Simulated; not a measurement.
Trial structure of HfMg₃Cu, not yet relaxed:

```
Mg Hf Cu
1.0
     4.07206    0.00000    0.00000
     0.00000    4.07206    0.00000
     0.00000    0.00000    4.07206
Mg Hf Cu
3 1 1
Cartesian
  2.0360 0.0000 0.0000
  0.0000 0.0000 2.0360
  0.0000 2.0360 0.0000
  2.0360 2.0360 2.0360
  0.0000 0.0000 0.0000
```

These are results of DFT PBE, scalar-relativistic, plane waves, PAW, not measurements. Settings: cutoff 420 eV, Γ-centred mesh 4×4×4 on the computed 5-atom cell, Gaussian smearing of 0.10 eV; no spin polarisation.

Formation energies are uncorrected and refer to the elements' standard structures at the same level.

Question: What does a single point on this coarse mesh give?

Answer: The pressure is 62.3 GPa (it wants to expand), the largest force is 0.00 eV/Å (symmetry fixes the atoms), and the energy is +1.48 eV/atom against the elements. The shortest distance is 2.04 Å.

Question: Is it a good guess?

Answer: A poor one: relaxing gains about 1.0 eV/atom (the start's value is from the coarse mesh, so the gain is rough) in 12 ionic steps and ends at +0.43 eV/atom on the finer mesh. The symmetry stays Pm-3m (No. 221). The end has the antiperovskite type. The volume per atom grows by 59.1 %, from 13.5 to 21.5 Å³. The shortest distance goes from 2.04 Å (Mg–Cu) to 2.38 Å (Mg–Cu). Conventional cell: a = 4.754 Å. Mg has 2 Cu at 2.38 Å, 4 Hf at 3.36 Å and 8 Mg at 3.36 Å; Hf is surrounded by 12 Mg at 3.36 Å; around Cu lie 6 Mg at 2.38 Å.

The last run used an 8×8×8 mesh for its 5-atom cell and Gaussian smearing of 0.10 eV. Spin–orbit coupling, which can matter for Hf, is left out. The relaxation can't lower the symmetry of the start, and the grade says only how near the guess is to its own end. Symmetry constrained the relaxation, so the result can be a saddle point.

Wall-clock times with 5 atoms in the input, where recorded: PBE single point, 3 s; PBE cell relaxation (2 runs), 19 to 21 s each. They ran on one thread of Intel Xeon Platinum 8375C (Ice Lake). Launch command: `dft run input.yaml --threads 1 --pin off --max-ram 2048MiB --backend cpu --events-out ev --progress --plain --runs-dir out`. This isn't a like-for-like benchmark. The hosts were shared, so the times are rough. The program was a development build.
